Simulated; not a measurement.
**ThGe2 (ZrSi2 type): other levels of theory at one geometry**

An exercise on one series of results from a longer session: the logs are not shown, and one member is left open.

Program: an electronic-structure code. Level of theory: DFT at several levels, plane waves, PAW. These are calculated values, not measurements.

2 further runs of the same task are left out: 1 for a known fault of the program, 1 that didn't finish.

### Starting point

The structure is orthorhombic, space group Cmcm (No. 63). The conventional cell has a = 4.177 Å, b = 16.905 Å, c = 4.029 Å, α = 90.00°, β = 90.00°, γ = 90.00°. Th (site symmetry m2m) has 10 Ge at 3.07 to 3.37 Å as nearest neighbours. Ge (site symmetry m2m) is surrounded by 2 Ge at 2.60 Å. Around Ge (site symmetry m2m) lie 4 Ge at 2.90 Å and 4 Th at 3.15 to 3.17 Å.

Coordinates:

```cif
data_structure
_symmetry_space_group_name_H-M 'Cmcm'
_symmetry_Int_Tables_number 63
_cell_length_a 4.1766
_cell_length_b 16.9054
_cell_length_c 4.0289
_cell_angle_alpha 90.000
_cell_angle_beta 90.000
_cell_angle_gamma 90.000
_cell_volume 284.47
loop_
_atom_site_label
_atom_site_type_symbol
_atom_site_symmetry_multiplicity
_atom_site_Wyckoff_symbol
_atom_site_fract_x
_atom_site_fract_y
_atom_site_fract_z
_atom_site_occupancy
Th1 Th 4 c 0.00000 0.39236 0.75000 1
Ge1 Ge 4 c 0.00000 0.04850 0.75000 1
Ge2 Ge 4 c 0.50000 0.25103 0.75000 1
```

This cell comes from an earlier session at PBE: 23.706 Å³/atom at -0.03 GPa, on a 8×8×8 mesh, no gap.

Levels to run: PBE+SOC; r²SCAN; PBEsol; LDA. Hardware: 4 threads of Intel Xeon Platinum 8175M at 2.50GHz (Skylake/Cascade Lake), shared host.

Set-up of the first run:

Contents of input.yaml:

```yaml
crystal:
  lattice:
    - [2.0883143011, -8.4526758352, 0.0]
    - [2.0883143011, 8.4526758352, 0.0]
    - [0.0, 0.0, 4.0289108654]
  atoms:
    - { symbol: Th, position: [0.607641852, 0.392358148, 0.25] }
    - { symbol: Th, position: [0.392358148, 0.607641852, 0.75] }
    - { symbol: Ge, position: [0.9514985315, 0.0485014685, 0.25] }
    - { symbol: Ge, position: [0.0485014685, 0.9514985315, 0.75] }
    - { symbol: Ge, position: [0.2489652415, 0.7510347585, 0.25] }
    - { symbol: Ge, position: [0.7510347585, 0.2489652415, 0.75] }
basis:
  ecutwfc: 420
  ecutrho_ratio: 4
kpoints:
  mp_grid: { grid: [8, 8, 8] }
hamiltonian:
  xc: pbe
scf:
  occupations: { method: gaussian, width: 0.05 }
output:
  forces: true
  stress: true
  eigenvalues: true
  populations: true
  hubbard: { sites: [{ species: Th, l: f }] }
  dos: { projected: true, de: 0.02 }
  write_density: true
  write_potential: true
  elf: true
  volumetric_format: npy
magnetization:
  noncollinear: true
  spin_orbit: true
```

Run with:

```console
dft run input.yaml --threads 4 --pin off --max-ram 6144MiB --backend cpu --events-out ev --progress --plain --runs-dir out
```

Among the steps run: PBE+SOC; r²SCAN; PBEsol; LDA.

One table of the session follows, with a row left open; its other results are not shown here.

| level | pressure (GPa) |
| --- | --- |
| PBE | 0.0 |
| LDA | ? |
| PBEsol | -3.5 |
| PBE+SOC | -0.2 |
| r²SCAN | -0.6 |

Estimate the missing values for LDA.

As computed: pressure (GPa): -5.4. In the column «pressure (GPa)» it is the lowest.

The pressure runs from -5.4 GPa (LDA) to 0.0 GPa (PBE); a negative pressure means that level wants a smaller cell, a positive one a larger cell. Total energies of different levels have different zeros and can't be compared.

Wall-clock times with 6 atoms in the input: LDA single point, 18 s; PBEsol single point, 19 s; r2SCAN single point, 41 s; PBE single point, 85 s; PBE single point with spin-orbit coupling, 2.4 min. They ran on 4 threads of Intel Xeon Platinum 8175M (Skylake/Cascade Lake). The times give a sense of scale, and aren't a controlled comparison. The machines were shared with other jobs. The program was a development build.
